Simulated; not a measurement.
Zincblende MgSe was put through the program (plane waves). It starts from a guessed cell.

Starting structure:
```cif
data_structure
_symmetry_space_group_name_H-M 'P 1'
_symmetry_Int_Tables_number 1
_cell_length_a 4.0799
_cell_length_b 4.0799
_cell_length_c 4.0799
_cell_angle_alpha 60.000
_cell_angle_beta 60.000
_cell_angle_gamma 60.000
_cell_volume 48.02
loop_
_atom_site_label
_atom_site_type_symbol
_atom_site_fract_x
_atom_site_fract_y
_atom_site_fract_z
_atom_site_occupancy
Mg1 Mg 0.00000 0.00000 0.00000 1
Se1 Se 0.25000 0.25000 0.25000 1
```

Abridged output:
```
Functional definition: PBE
  parameter kappa = 0.804
  parameter beta = 0.06672455060314922
  exchange = pbe_x(kappa = kappa, mu = beta*pi^2/3)
  correlation = pbe_c(beta = beta)
Crystal: 2 atoms, lattice volume = 48.020 Å³
Basis set: ecut = 420 eV, 941 PW (Γ)
Bands: 17, of which v1, the nominal top of the filled ones, is band 13 counted from 1 (12 counted from 0)
Symmetry: 24 space group operations
Space group: F-43m (ITA 216)
k-points: 29 of 512 (time reversal used)
preconditioner: auto → none  [insulator: Δε(μ)=3.050 eV  σ=0.020 eV  ℏωp=15.2 eV]
relax step 1: F+E_penalty+E_count = -7395.28413658 eV  P = +6.537 GPa  Ω = 48.020 Å³
relax step 2: F+E_penalty+E_count = -7395.38833172 eV  P = +1.066 GPa  Ω = 52.666 Å³
relax step 3: F+E_penalty+E_count = -7395.39213352 eV  P = +0.163 GPa  Ω = 53.678 Å³
relax step 4: F+E_penalty+E_count = -7395.39222541 eV  P = +0.002 GPa  Ω = 53.869 Å³
relax step 5: F+E_penalty+E_count = -7395.39240840 eV  P = +0.002 GPa  Ω = 53.869 Å³  (SCF on a basis re-selected at this cell)
Free energy (F): -7395.392408 eV
Fermi energy:    5.227487 eV
--- Stress (GPa, compression-positive) ---
        0.001665       0.000000       0.000000
        0.000000       0.001665       0.000000
        0.000000       0.000000       0.001665
  P = ⅓ Tr σ = 0.0017 GPa (0.017 kbar)
--- Relaxed structure (4 steps of the walk, 4 accepted, 1 SCFs on fresh bases) ---
  F+E_penalty+E_count = -7395.39240840 eV
  cell:  # Å, volume = 53.8689 Å³
    - [0.000000, 2.997571, 2.997571]
    - [2.997571, 0.000000, 2.997571]
    - [2.997571, 2.997571, 0.000000]
  atoms:
    - { symbol: Mg, position: [0.000000, 0.000000, 0.000000] }
    - { symbol: Se, position: [0.250000, 0.250000, 0.250000] }
```

Q: Reconstruct the input.

A:
```yaml
crystal:
  # lattice and atoms as above
kpoints:
  mp_grid: { grid: [8, 8, 8] }
hamiltonian:
  xc: pbe
scf:
  occupations: { method: fermi_dirac, width: 0.02 }
relax:
  f_tol: 0.005
  cell: {}
```
The relax steps with a changing cell volume need the relax block with cell. Not every key shows in the log; this is the file that was used.

Command: `dft run input.yaml --threads 2 --pin off --max-ram 2211MiB --backend cpu --events-out ev --progress --plain --runs-dir out`. Wall time 8 s on 2 threads of Intel(R) Xeon(R) Platinum 8375C CPU @ 2.90GHz (Ice Lake), with other jobs on the host, load about 0.6 per core; peak host memory 0.39 GiB.

No spin polarisation and no zero-point or thermal motion; the cell was built from a prototype and may be hypothetical.
